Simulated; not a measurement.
## SbRh₃: relaxation

Launch command:

```bash
dft run input.yaml --threads 2 --pin off --max-ram 2560MiB --backend cpu --events-out ev --progress --plain --runs-dir out
```

The input file (plane waves):

```yaml
crystal:
  lattice:
    - [2.80410632, 4.85685426, 0.0]
    - [-2.80410632, 4.85685426, 0.0]
    - [0.0, -3.23790284, 5.22333697]
  atoms:
    - { symbol: Sb, position: [0.182, 0.182, 0.546] }
    - { symbol: Sb, position: [0.818, 0.818, 0.454] }
    - { symbol: Rh, position: [0.422, 0.0785, 0.2415] }
    - { symbol: Rh, position: [0.741, 0.422, 0.2415] }
    - { symbol: Rh, position: [0.0785, 0.741, 0.2415] }
    - { symbol: Rh, position: [0.578, 0.9215, 0.7585] }
    - { symbol: Rh, position: [0.259, 0.578, 0.7585] }
    - { symbol: Rh, position: [0.9215, 0.259, 0.7585] }
  symmetry: { tolerance: 0.0003 }
kpoints:
  mp_grid: { grid: [4, 4, 4], shift: [0, 0, 0] }
magnetization:
  spin_polarized: false
scf:
  occupations: { method: fermi_dirac, width: 0.0244 }
  lower_state_search: "off"
hamiltonian:
  pseudopotentials: { kind: paw }
  xc: r2scan
basis:
  ecutwfc: 500
  fft_grid_basis: typed
relax:
  max_steps: 80
  cell: { p_target: 0.0 }
  f_tol: 0.03
output:
  forces: true
  stress: true
  eigenvalues: true
  bader: true
  populations: true
  elf: true
  write_potential: true
  volumetric_format: npy
  dos:
    e_range: [-12, 8]
    de: 0.05
    projected: { site_lists: { Rh: [Rh], Sb: [Sb] } }
checkpoint:
  read: saved_state
```

Origin of the cell: a known structure type with other elements, at an estimated volume, so it need not be a known compound.

The saved state is a converged single point of the same cell.

Steps («new basis» is an SCF on plane waves selected anew at the same cell):

```tsv
step	ΔF (meV/atom)	max force component (eV/Å)	P (GPa)	volume (Å³)	SCF iterations	step was
1	0.0	9.856	32.39	142.27	7	accepted
2	-867.8	1.622	-2.45	147.64	10	accepted
3	-1118.2	1.192	5.75	132.51	9	accepted
4	-1214.8	0.882	8.76	128.51	9	accepted
5	-1345.2	0.781	1.24	130.19	9	accepted
6	-1443.6	0.941	0.68	126.75	9	accepted
7	-1551.6	1.017	-0.88	123.83	9	accepted
8	-1600.9	0.433	2.16	120.61	7	accepted
9	-1626.0	0.051	-0.82	121.56	9	accepted
10	-1626.8	0.004	-0.10	121.15	6	accepted
11	-1626.8	0.000	0.00	121.10	6	accepted
12	-1626.5	0.000	-0.03	121.10	6	new basis
```

Step 1, with forces in eV/Å:

```xyz
8
Lattice="2.804 4.857 0.000 -2.804 4.857 0.000 0.000 -3.238 5.223" Properties=species:S:1:pos:R:3:forces:R:3 pbc="T T T" step=1
Sb    0.000    0.000    2.852    0.000    0.000   -9.856
Sb    0.000    6.476    2.371    0.000    0.000    9.856
Rh    0.963    1.649    1.261   -6.649    1.025   -5.236
Rh    0.895    4.867    1.261    2.437   -6.271   -5.236
Rh   -1.858    3.198    1.261    4.212    5.245   -5.236
Rh   -0.963    4.827    3.962    6.649   -1.025    5.236
Rh   -0.895    1.609    3.962   -2.437    6.271    5.236
Rh    1.858    3.278    3.962   -4.212   -5.245    5.236
```

Step 2, with forces in eV/Å:

```xyz
8
Lattice="2.847 4.932 0.000 -2.847 4.932 0.000 0.000 -3.288 5.257" Properties=species:S:1:pos:R:3:forces:R:3 pbc="T T T" step=2
Sb    0.000    0.000    2.765    0.000    0.000   -0.866
Sb    0.000    6.575    2.492    0.000    0.000    0.866
Rh    0.838    1.720    1.134   -1.416    0.793   -1.446
Rh    0.939    4.798    1.134    0.021   -1.622   -1.446
Rh   -1.777    3.346    1.134    1.394    0.830   -1.446
Rh   -0.838    4.856    4.123    1.416   -0.793    1.446
Rh   -0.939    1.778    4.123   -0.021    1.622    1.446
Rh    1.777    3.230    4.123   -1.394   -0.830    1.446
```

Step 3, with forces in eV/Å:

```xyz
8
Lattice="2.710 4.694 0.000 -2.710 4.694 0.000 0.000 -3.130 5.207" Properties=species:S:1:pos:R:3:forces:R:3 pbc="T T T" step=3
Sb    0.000    0.000    2.757    0.000    0.000   -0.020
Sb    0.000    6.259    2.450    0.000    0.000    0.020
Rh    0.684    1.725    1.029   -1.136    0.417   -0.613
Rh    0.874    4.425    1.029    0.207   -1.192   -0.613
Rh   -1.559    3.239    1.029    0.929    0.775   -0.613
Rh   -0.684    4.534    4.178    1.136   -0.417    0.613
Rh   -0.874    1.835    4.178   -0.207    1.192    0.613
Rh    1.559    3.020    4.178   -0.929   -0.775    0.613
```

Step 4, with forces in eV/Å:

```xyz
8
Lattice="2.667 4.619 0.000 -2.667 4.619 0.000 0.000 -3.079 5.217" Properties=species:S:1:pos:R:3:forces:R:3 pbc="T T T" step=4
Sb    0.000    0.000    2.900    0.000    0.000    0.392
Sb    0.000    6.158    2.317    0.000    0.000   -0.392
Rh    0.525    1.683    1.024   -0.763   -0.442   -0.462
Rh    0.946    4.232    1.024    0.764   -0.440   -0.462
Rh   -1.472    3.322    1.024   -0.001    0.882   -0.462
Rh   -0.525    4.475    4.193    0.763    0.442    0.462
Rh   -0.946    1.926    4.193   -0.764    0.440    0.462
Rh    1.472    2.836    4.193    0.001   -0.882    0.462
```

Step 5, with forces in eV/Å:

```xyz
8
Lattice="2.700 4.677 0.000 -2.700 4.677 0.000 0.000 -3.118 5.154" Properties=species:S:1:pos:R:3:forces:R:3 pbc="T T T" step=5
Sb    0.000    0.000    3.058    0.000    0.000    0.781
Sb    0.000    6.236    2.096    0.000    0.000   -0.781
Rh    0.373    1.624    1.020   -0.463    0.313    0.337
Rh    1.107    4.188    1.020   -0.039   -0.558    0.337
Rh   -1.480    3.542    1.020    0.503    0.245    0.337
Rh   -0.373    4.612    4.134    0.463   -0.313   -0.337
Rh   -1.107    2.048    4.134    0.039    0.558   -0.337
Rh    1.480    2.695    4.134   -0.503   -0.245   -0.337
```

Step 6, with forces in eV/Å:

```xyz
8
Lattice="2.722 4.715 0.000 -2.722 4.715 0.000 0.000 -3.144 4.937" Properties=species:S:1:pos:R:3:forces:R:3 pbc="T T T" step=6
Sb    0.000    0.000    3.118    0.000    0.000    0.941
Sb    0.000    6.287    1.819    0.000    0.000   -0.941
Rh    0.231    1.624    1.027   -0.168    0.347    0.670
Rh    1.200    4.103    1.027   -0.216   -0.319    0.670
Rh   -1.431    3.703    1.027    0.384   -0.028    0.670
Rh   -0.231    4.663    3.910    0.168   -0.347   -0.670
Rh   -1.200    2.184    3.910    0.216    0.319   -0.670
Rh    1.431    2.584    3.910   -0.384    0.028   -0.670
```

Step 7, with forces in eV/Å:

```xyz
8
Lattice="2.762 4.783 0.000 -2.762 4.783 0.000 0.000 -3.189 4.687" Properties=species:S:1:pos:R:3:forces:R:3 pbc="T T T" step=7
Sb    0.000    0.000    3.134    0.000    0.000    1.017
Sb    0.000    6.378    1.553    0.000    0.000   -1.017
Rh    0.112    1.653    1.053   -0.098   -0.048    0.378
Rh    1.274    4.054    1.053    0.091   -0.061    0.378
Rh   -1.386    3.860    1.053    0.007    0.109    0.378
Rh   -0.112    4.725    3.634    0.098    0.048   -0.378
Rh   -1.274    2.324    3.634   -0.091    0.061   -0.378
Rh    1.386    2.518    3.634   -0.007   -0.109   -0.378
```

Step 8, with forces in eV/Å:

```xyz
8
Lattice="2.763 4.785 0.000 -2.763 4.785 0.000 0.000 -3.190 4.562" Properties=species:S:1:pos:R:3:forces:R:3 pbc="T T T" step=8
Sb    0.000    0.000    3.220    0.000    0.000    0.353
Sb    0.000    6.380    1.341    0.000    0.000   -0.353
Rh    0.056    1.640    1.065   -0.076   -0.190    0.433
Rh    1.315    4.014    1.065    0.202    0.029    0.433
Rh   -1.371    3.917    1.065   -0.126    0.161    0.433
Rh   -0.056    4.740    3.497    0.076    0.190   -0.433
Rh   -1.315    2.366    3.497   -0.202   -0.029   -0.433
Rh    1.371    2.463    3.497    0.126   -0.161   -0.433
```

Step 9, with forces in eV/Å:

```xyz
8
Lattice="2.776 4.809 0.000 -2.776 4.809 0.000 0.000 -3.206 4.553" Properties=species:S:1:pos:R:3:forces:R:3 pbc="T T T" step=9
Sb    0.000    0.000    3.388    0.000    0.000    0.050
Sb    0.000    6.412    1.164    0.000    0.000   -0.050
Rh   -0.016    1.608    1.129    0.027   -0.007    0.051
Rh    1.392    3.991    1.129   -0.007    0.027    0.051
Rh   -1.376    4.019    1.129   -0.019   -0.020    0.051
Rh    0.016    4.804    3.424   -0.027    0.007   -0.051
Rh   -1.392    2.421    3.424    0.007   -0.027   -0.051
Rh    1.376    2.393    3.424    0.019    0.020   -0.051
```

Step 12, with forces in eV/Å:

```xyz
8
Lattice="2.777 4.809 0.000 -2.777 4.809 0.000 0.000 -3.206 4.534" Properties=species:S:1:pos:R:3:forces:R:3 pbc="T T T" step=12
Sb    0.000    0.000    3.401    0.000    0.000    0.000
Sb    0.000    6.412    1.134    0.000    0.000    0.000
Rh    0.000    1.603    1.134    0.000    0.000    0.000
Rh    1.388    4.008    1.134    0.000    0.000    0.000
Rh   -1.388    4.008    1.134    0.000    0.000    0.000
Rh    0.000    4.809    3.401    0.000    0.000    0.000
Rh   -1.388    2.405    3.401    0.000    0.000    0.000
Rh    1.388    2.405    3.401    0.000    0.000    0.000
```

```
Free energy lowered by                                                                 : 1626.5 meV/atom
Volume change                                                                          : -14.89 %
Final pressure                                                                         : -0.03 GPa
Relaxation steps listed                                                                : 12
Formation energy (elements under the same functional, gases as molecules, uncorrected) : -0.259 eV/atom
Gap on the mesh                                                                        : none (metal)
```

Caveats: no moments, though an odd count or open d shells may carry them; no spin-orbit coupling, though heavy elements are present; the given cell is far from equilibrium, with atoms too close or a volume far off; the k mesh is coarse if the cell is a metal; the relaxation held the start's symmetry, so the end may be a saddle point.

It ran for 110 s on 2 threads of Intel(R) Xeon(R) 6975P-C (Granite Rapids) (shared host), peak memory 0.98 GiB, from a saved density.
